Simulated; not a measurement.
# BI3: a short molecular-dynamics run

A trajectory of BI3, an element-swapped structure with 8 atoms that was not relaxed first: 20 steps of 0.5 fs under a Nosé-Hoover thermostat at 1200 K.

All numbers below are computed with an electronic-structure code (DFT PBEsol, plane waves, PAW, scalar-relativistic, no spin polarisation).

### 1 The starting structure

The cell holds 8 atoms (B2I6): a = 7.178 Å, b = 7.178 Å, c = 7.691 Å, α = 90.00°, β = 90.00°, γ = 120.00°.

As a file:

```
CELL_PARAMETERS angstrom
7.17818 0.00000 0.00000
-3.58909 6.21649 0.00000
0.00000 0.00000 7.69139
ATOMIC_POSITIONS crystal
I 0.33330 0.00000 0.25000
I 0.33330 0.33330 0.75000
I 0.00000 0.33330 0.25000
I 0.66670 0.00000 0.75000
I 0.66670 0.66670 0.25000
I 0.00000 0.66670 0.75000
B 0.33330 0.66670 0.25000
B 0.66660 0.33330 0.75000
```

### 2 Dynamics

File input.yaml:

```yaml
crystal:
  lattice:
    - [7.178183, 0.0, 0.0]
    - [-3.589092, 6.216491, 0.0]
    - [0.0, 0.0, 7.691391]
  atoms:
    - { symbol: I, position: [0.3333, 0.0, 0.25] }
    - { symbol: I, position: [0.3333, 0.3333, 0.75] }
    - { symbol: I, position: [0.0, 0.3333, 0.25] }
    - { symbol: I, position: [0.6667, 0.0, 0.75] }
    - { symbol: I, position: [0.6667, 0.6667, 0.25] }
    - { symbol: I, position: [0.0, 0.6667, 0.75] }
    - { symbol: B, position: [0.3333, 0.6667, 0.25] }
    - { symbol: B, position: [0.6666, 0.3333, 0.75] }
kpoints:
  mp_grid: { grid: [3, 3, 2] }
magnetization:
  spin_polarized: false
scf:
  occupations: { method: gaussian, width: 0.1 }
  convergence: { dr2_threshold: 1.0e-11 }
hamiltonian:
  pseudopotentials: { kind: paw }
  xc: pbesol
basis:
  ecutwfc: 420
md:
  timestep: 0.5
  n_steps: 20
  ensemble: nvt_nose_hoover
  temperature: 1200.0
  initial_velocities: maxwell_boltzmann
  seed: 637108
```

Started as:

```console
> dft run input.yaml --threads 2 --pin off --max-ram 2560MiB --backend cpu --events-out ev --progress --plain --runs-dir out
```

What it wrote (excerpt; [...] marks lines left out):

```text
Warning: md: disabling space-group detection — thermal motion breaks the input geometry's symmetry, so no spatial operation reduces the k-mesh or symmetrises the density; time reversal is kept, so that k and −k are solved as one point where they differ and the mesh holds both, and exact [...]
Warning: RAYON_NUM_THREADS=2 ignored (pool sized by the plan → 2); use --threads N
[...]
Pseudopotentials: kind: paw
Pseudopotential: I, paw, valence charge 17, recommended cutoff 420 eV (normal), I.paw
Pseudopotential: B, paw, valence charge 3, recommended cutoff 420 eV (normal), B.paw
Functional definition: PBEsol
[...]
Crystal: 8 atoms, lattice volume = 343.214 Å³
Basis set: ecut = 420 eV, 6703 PW (Γ), exchange–correlation on 96×96×108 points (8 copies of the dense FFT grid, shifted against one another)
Bands: 65, of which v1, the nominal top of the filled ones, is band 54 counted from 1 (53 counted from 0)
Symmetry: 1 space group operations
k-points: 10 of 18 (time reversal used)
[...]
SCF iter   1: F=—  HF=-44896.404529 eV  |F-HF|=—  |Δ(HF+E_count)|=         —  Δρ=2.86e-3  dr2=5.19e-2  ethr=1.77e-3  ⟨swp⟩=9.8  Hψ=2818  notcnv=0
[...]
md step     0: t =     0.00 fs  T =  1200.0 K  F+E_penalty+E_count = -44896.39545265 eV  E_kin = 1.085784 eV  conserved = -44895.30966866 eV  (11 SCF iters)
[...]
md step     5: t =     2.50 fs  T =  1135.3 K  F+E_penalty+E_count = -44896.33688262 eV  E_kin = 1.027229 eV  conserved = -44895.30966586 eV  (3 SCF iters)
[...]
md step     6: t =     3.00 fs  T =  1122.9 K  F+E_penalty+E_count = -44896.32568662 eV  E_kin = 1.016042 eV  conserved = -44895.30966521 eV  (3 SCF iters)
SCF iter   1: F=—  HF=-44896.314686 eV  |F-HF|=—  |Δ(HF+E_count)|=         —  Δρ=1.95e-7  dr2=1.15e-10  ethr=1.53e-12  ⟨swp⟩=2.1  Hψ=1351  notcnv=0  defer=35
[...]
```

### 3 The output, continued

The log, continued (excerpt; [...] marks lines left out):

```text
[...]
SCF iter   2: F=—  HF=-44896.314686 eV  |F-HF|=—  |Δ(HF+E_count)|=  1.46e-11  Δρ=9.53e-8  dr2=1.68e-11  ethr=1.00e-12  ⟨swp⟩=1.0  Hψ=720  notcnv=0  defer=35
[...]
md step     7: t =     3.50 fs  T =  1110.8 K  F+E_penalty+E_count = -44896.31468572 eV  E_kin = 1.005053 eV  conserved = -44895.30966451 eV  (3 SCF iters)
[...]
md step    10: t =     5.00 fs  T =  1075.8 K  F+E_penalty+E_count = -44896.28296876 eV  E_kin = 0.973396 eV  conserved = -44895.30966218 eV  (10 SCF iters)
[...]
md step    13: t =     6.50 fs  T =  1043.3 K  F+E_penalty+E_count = -44896.25345671 eV  E_kin = 0.943988 eV  conserved = -44895.30965942 eV  (3 SCF iters)
[...]
md step    16: t =     8.00 fs  T =  1013.7 K  F+E_penalty+E_count = -44896.22656559 eV  E_kin = 0.917252 eV  conserved = -44895.30965617 eV  (4 SCF iters)
[...]
md step    18: t =     9.00 fs  T =   996.0 K  F+E_penalty+E_count = -44896.21033589 eV  E_kin = 0.901159 eV  conserved = -44895.30965368 eV  (4 SCF iters)
[...]
md step    19: t =     9.50 fs  T =   987.7 K  F+E_penalty+E_count = -44896.20279194 eV  E_kin = 0.893694 eV  conserved = -44895.30965234 eV  (3 SCF iters)
[...]
SCF iter  10: F=-44896.195659 eV  HF=-44896.195659 eV  |F-HF|=7.28e-12  |Δ(HF+E_count)|=  2.18e-11  Δρ=2.61e-8  dr2=2.76e-12  ethr=1.00e-12  ⟨swp⟩=6.0  Hψ=2723  notcnv=0
[...]
```

### 4 More of the same log

Output, continued (excerpt; [...] marks lines left out):

```text
md step    20: t =    10.00 fs  T =   979.9 K  F+E_penalty+E_count = -44896.19565858 eV  E_kin = 0.886647 eV  conserved = -44895.30965092 eV  (10 SCF iters)
SCF converged after 10 iterations
Free energy (F): -44896.195659 eV
[...]
E sigma→0 (E₀):  -44896.195659 eV
Fermi energy:    3.284126 eV
[...]
--- Forces (eV/Å), atoms counted from 1 ---
  atom   1  I      1.25452078    -1.86610884     0.03604152
  atom   2  I      2.64797266    -0.16960775    -0.10618556
  atom   3  I      1.28752488     2.18320248     0.04046116
  atom   4  I     -1.12713035     1.80022920    -0.13688558
  atom   5  I     -2.49027119     0.17557704    -0.01929130
  atom   6  I     -1.24988247    -2.23665760    -0.16843052
  atom   7  B     -0.06741317    -0.48843990    -0.05626815
  atom   8  B     -0.25532051     0.60180543     0.41055851
[...]
--- MD trajectory: 20 steps, t = 0.0 → 10.0 fs ---
  final state: T = 979.9 K   F+E_penalty+E_count = -44896.19565858 eV   E_kin = 0.886647 eV
  conserved energy: peak-to-peak 1.774e-5 eV (2.217e-6 eV/atom) over 10.0 fs
```

Wall time 2.8 min (2 threads of Arm Neoverse V1, shared host); peak memory 0.73 GiB.

### 5 The trajectory

The trajectory, step by step (energies from step 0); msd is the mean square displacement from the start, the centre of mass held:

```tsv
time (fs)	T (K)	potential energy change (meV/atom)	conserved energy change (meV/atom)	msd B (Å²)	msd I (Å²)
0.0	1200	0.0	0.00	0.000	0.000
0.5	1187	1.5	0.00	0.000	0.000
1.0	1174	3.0	0.00	0.000	0.000
1.5	1161	4.5	0.00	0.000	0.000
2.0	1148	5.9	0.00	0.001	0.000
2.5	1135	7.3	0.00	0.001	0.000
3.0	1123	8.7	0.00	0.002	0.000
3.5	1111	10.1	0.00	0.002	0.000
4.0	1099	11.4	0.00	0.003	0.000
4.5	1087	12.8	0.00	0.004	0.000
5.0	1076	14.1	0.00	0.005	0.001
5.5	1065	15.3	0.00	0.006	0.001
6.0	1054	16.6	0.00	0.007	0.001
6.5	1043	17.7	0.00	0.008	0.001
7.0	1033	18.9	0.00	0.009	0.001
7.5	1023	20.0	0.00	0.010	0.001
8.0	1014	21.1	0.00	0.011	0.001
8.5	1005	22.1	0.00	0.013	0.001
9.0	996	23.1	0.00	0.014	0.002
9.5	988	24.1	0.00	0.015	0.002
10.0	980	25.0	0.00	0.017	0.002
```

time (fs), T (K) and a bar:
```
      0.0       1200 ##############################
      0.5       1187 ############################
      1.0       1174 ##########################
      1.5       1161 #########################
      2.0       1148 #######################
      2.5       1135 #####################
      3.0       1123 ###################
      3.5       1111 ##################
      4.0       1099 ################
      4.5       1087 ###############
      5.0       1076 #############
      5.5       1065 ############
      6.0       1054 ##########
      6.5       1043 #########
      7.0       1033 #######
      7.5       1023 ######
      8.0       1014 #####
      8.5       1005 ###
      9.0        996 ##
      9.5        988 #
     10.0        980
```

Pair distribution over the second half of the run:

```tsv
r (Å)	g I–B
0.68	0.00
0.84	0.00
1.00	0.00
1.16	0.00
1.32	0.00
1.48	0.00
1.64	0.00
1.80	0.00
1.96	0.00
2.12	0.00
2.28	5.69
2.44	8.22
2.60	1.02
2.76	0.00
2.92	0.00
```

First peaks of g(r) (not always the tallest), and, where a minimum follows, the mean number of second-named atoms round a first-named one up to the next minimum:

```tsv
pair	peak (Å)	height	minimum (Å)	neighbours
I–B	2.36	8.7	2.68	1.0
```

### 6 Snapshots as a file

Extended XYZ, with forces in eV/Å:

```xyz
8
Lattice="7.178 0.000 0.000 -3.589 6.216 0.000 0.000 0.000 7.691" Properties=species:S:1:pos:R:3:forces:R:3 pbc="T T T" time_fs=1.0 T=1174 dE=0.0239
I     2.393   -0.003    1.921    1.240   -2.151    0.004
I     1.188    2.074    5.768    2.524   -0.037   -0.012
I    -1.195    2.071    1.920    1.275    2.169    0.004
I     4.786    0.002    5.770   -1.232    2.152   -0.015
I     2.397    4.144    1.925   -2.501    0.037   -0.002
I    -2.392    4.145    5.772   -1.269   -2.171   -0.018
B     0.006    4.156    1.923   -0.015   -0.054   -0.006
B     3.592    2.060    5.760   -0.022    0.055    0.046
8
Lattice="7.178 0.000 0.000 -3.589 6.216 0.000 0.000 0.000 7.691" Properties=species:S:1:pos:R:3:forces:R:3 pbc="T T T" time_fs=2.5 T=1135 dE=0.0586
I     2.394   -0.007    1.917    1.250   -2.114    0.009
I     1.177    2.076    5.766    2.558   -0.062   -0.030
I    -1.193    2.071    1.917    1.284    2.185    0.011
I     4.786    0.005    5.771   -1.227    2.112   -0.038
I     2.404    4.142    1.928   -2.503    0.062   -0.005
I    -2.392    4.146    5.777   -1.270   -2.192   -0.045
B     0.016    4.173    1.924   -0.035   -0.131   -0.016
B     3.596    2.043    5.747   -0.058    0.140    0.114
8
Lattice="7.178 0.000 0.000 -3.589 6.216 0.000 0.000 0.000 7.691" Properties=species:S:1:pos:R:3:forces:R:3 pbc="T T T" time_fs=4.0 T=1099 dE=0.0916
I     2.395   -0.012    1.914    1.257   -2.072    0.015
I     1.165    2.078    5.765    2.585   -0.086   -0.047
I    -1.190    2.071    1.913    1.290    2.194    0.017
I     4.786    0.009    5.772   -1.216    2.065   -0.060
I     2.410    4.141    1.931   -2.503    0.086   -0.008
I    -2.392    4.147    5.782   -1.269   -2.209   -0.072
B     0.026    4.190    1.925   -0.050   -0.205   -0.025
B     3.601    2.026    5.735   -0.095    0.227    0.180
8
Lattice="7.178 0.000 0.000 -3.589 6.216 0.000 0.000 0.000 7.691" Properties=species:S:1:pos:R:3:forces:R:3 pbc="T T T" time_fs=5.0 T=1076 dE=0.1125
I     2.396   -0.015    1.912    1.260   -2.042    0.019
I     1.158    2.080    5.764    2.601   -0.102   -0.058
I    -1.188    2.071    1.911    1.292    2.197    0.021
I     4.786    0.011    5.773   -1.207    2.029   -0.074
I     2.414    4.140    1.933   -2.503    0.102   -0.010
I    -2.392    4.147    5.785   -1.267   -2.217   -0.089
B     0.032    4.201    1.926   -0.057   -0.254   -0.031
B     3.603    2.015    5.727   -0.120    0.287    0.222
8
Lattice="7.178 0.000 0.000 -3.589 6.216 0.000 0.000 0.000 7.691" Properties=species:S:1:pos:R:3:forces:R:3 pbc="T T T" time_fs=6.0 T=1054 dE=0.1324
I     2.397   -0.019    1.909    1.262   -2.010    0.022
I     1.151    2.082    5.763    2.614   -0.117   -0.069
I    -1.186    2.071    1.909    1.293    2.198    0.025
I     4.786    0.014    5.774   -1.195    1.989   -0.088
I     2.418    4.139    1.935   -2.501    0.118   -0.011
I    -2.392    4.147    5.789   -1.264   -2.224   -0.106
B     0.038    4.211    1.926   -0.062   -0.302   -0.036
B     3.606    2.004    5.719   -0.146    0.348    0.264
8
Lattice="7.178 0.000 0.000 -3.589 6.216 0.000 0.000 0.000 7.691" Properties=species:S:1:pos:R:3:forces:R:3 pbc="T T T" time_fs=7.5 T=1023 dE=0.1602
I     2.398   -0.024    1.906    1.262   -1.959    0.028
I     1.141    2.084    5.761    2.630   -0.138   -0.084
I    -1.183    2.072    1.905    1.293    2.196    0.031
I     4.786    0.018    5.776   -1.173    1.924   -0.108
I     2.423    4.137    1.937   -2.498    0.140   -0.014
I    -2.392    4.146    5.793   -1.259   -2.232   -0.131
B     0.048    4.227    1.927   -0.067   -0.373   -0.044
B     3.610    1.989    5.708   -0.186    0.442    0.322
8
Lattice="7.178 0.000 0.000 -3.589 6.216 0.000 0.000 0.000 7.691" Properties=species:S:1:pos:R:3:forces:R:3 pbc="T T T" time_fs=9.0 T=996 dE=0.1851
I     2.400   -0.030    1.903    1.258   -1.904    0.033
I     1.131    2.087    5.760    2.642   -0.158   -0.098
I    -1.180    2.073    1.902    1.290    2.189    0.037
I     4.785    0.023    5.777   -1.147    1.851   -0.126
I     2.427    4.136    1.940   -2.494    0.162   -0.017
I    -2.392    4.145    5.798   -1.254   -2.236   -0.154
B     0.057    4.242    1.927   -0.068   -0.443   -0.052
B     3.613    1.974    5.697   -0.227    0.538    0.377
8
Lattice="7.178 0.000 0.000 -3.589 6.216 0.000 0.000 0.000 7.691" Properties=species:S:1:pos:R:3:forces:R:3 pbc="T T T" time_fs=10.0 T=980 dE=0.1998
I     2.401   -0.034    1.900    1.255   -1.866    0.036
I     1.125    2.088    5.759    2.648   -0.170   -0.106
I    -1.178    2.074    1.899    1.288    2.183    0.040
I     4.784    0.026    5.778   -1.127    1.800   -0.137
I     2.430    4.135    1.942   -2.490    0.176   -0.019
I    -2.393    4.145    5.802   -1.250   -2.237   -0.168
B     0.063    4.251    1.928   -0.067   -0.488   -0.056
B     3.615    1.965    5.690   -0.255    0.602    0.411
```

### 7 What came out

| quantity | value |
| --- | --- |
| length | 20 steps of 0.5 fs |
| temperature, first and last step | 1200 and 980 K |
| temperature, second half | mean 1025 K, from 980 to 1076 K |
| potential energy, second half | +20 meV/atom from the start |
| largest change of the conserved energy | 0.00 meV/atom |
| mean square displacement, second half | B 0.010, I 0.001 Å² |

In words: Against a set 1200 K the second half averages 1025 K with a spread of 30 K (in equilibrium 8 atoms would scatter by about 370 K, over a far longer run); 20 meV/atom has gone into potential energy, and a thermostat that acts over some 100 fs has not made it up in 10 fs. The conserved energy strays from its start by at most 0.00 meV/atom, under 0.1 % of the mean kinetic energy, so a step of 0.5 fs is short enough over this time. The farthest move is 0.14 Å, against a mean nearest distance of 2.4 Å at the start: no atom has changed site so far. Settings off the usual here: scf.convergence.dr2_threshold. Averages from a run of 10 fs with 8 atoms are rough.
